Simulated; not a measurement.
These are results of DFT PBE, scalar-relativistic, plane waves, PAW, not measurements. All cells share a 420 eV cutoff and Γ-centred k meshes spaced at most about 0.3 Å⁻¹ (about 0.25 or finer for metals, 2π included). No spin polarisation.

Temperature and zero-point effects are left out.

Two forms of As2Se were relaxed alike.

A.

```cif
data_structure
_symmetry_space_group_name_H-M 'I4_1/amd:1'
_symmetry_Int_Tables_number 141
_cell_length_a 7.0739
_cell_length_b 7.0739
_cell_length_c 5.2894
_cell_angle_alpha 90.000
_cell_angle_beta 90.000
_cell_angle_gamma 90.000
_cell_volume 264.68
loop_
_atom_site_label
_atom_site_type_symbol
_atom_site_symmetry_multiplicity
_atom_site_Wyckoff_symbol
_atom_site_fract_x
_atom_site_fract_y
_atom_site_fract_z
_atom_site_occupancy
As1 As 8 c 0.00000 0.75000 0.12500 1
Se1 Se 4 b 0.00000 0.00000 0.50000 1
```

B.

```cif
data_structure
_symmetry_space_group_name_H-M 'C2/m'
_symmetry_Int_Tables_number 12
_cell_length_a 6.9104
_cell_length_b 3.7760
_cell_length_c 5.1601
_cell_angle_alpha 90.000
_cell_angle_beta 100.061
_cell_angle_gamma 90.000
_cell_volume 132.57
loop_
_atom_site_label
_atom_site_type_symbol
_atom_site_symmetry_multiplicity
_atom_site_Wyckoff_symbol
_atom_site_fract_x
_atom_site_fract_y
_atom_site_fract_z
_atom_site_occupancy
As1 As 4 i 0.63772 0.00000 0.86159 1
Se1 Se 2 c 0.00000 0.00000 0.50000 1
```

Task: Which would you expect to be lower, and how large is the difference?

Result: They are level within the accuracy (3 meV/atom apart, with A the lower in these runs). A has space group I4_1/amd (No. 141), 22.1 Å³/atom and no gap on its mesh; B has space group C2/m (No. 12), 22.1 Å³/atom and no gap. Counting Se atoms around As (those within 1.25 times the shortest such distance or 1.15 times the sum of covalent radii; a plus sign parts nearer from farther groups), A has As 2 and B has As 2+1. B holds As–As nets (shortest 2.57 Å); in A the shortest As–As distance is 2.83 Å, near bonding range too. Even the lower one lies +0.08 eV/atom against the reference forms of the elements (uncorrected), so neither is stable at this level. In A, As is surrounded by 2 Se at 2.66 Å and 4 As at 2.83 Å; around Se lie 4 As at 2.66 Å. In B, As is surrounded by 3 As at 2.57–2.69 Å, 2 Se at 2.71 Å and 1 Se at 3.37 Å; around Se lie 4 As at 2.71 Å. Origin: A, reached from a Materials Project cell; B, invented. The lowest form computed isn't among them: it has space group P-3m1 (No. 164), 24.1 Å³/atom and lies 134 meV/atom below the best shown.

For metals, differences of a few meV/atom aren't resolved. Cells relaxed within their symmetry can be saddle points. Some types were kept out of the candidates beforehand, so the set may lack a known form.
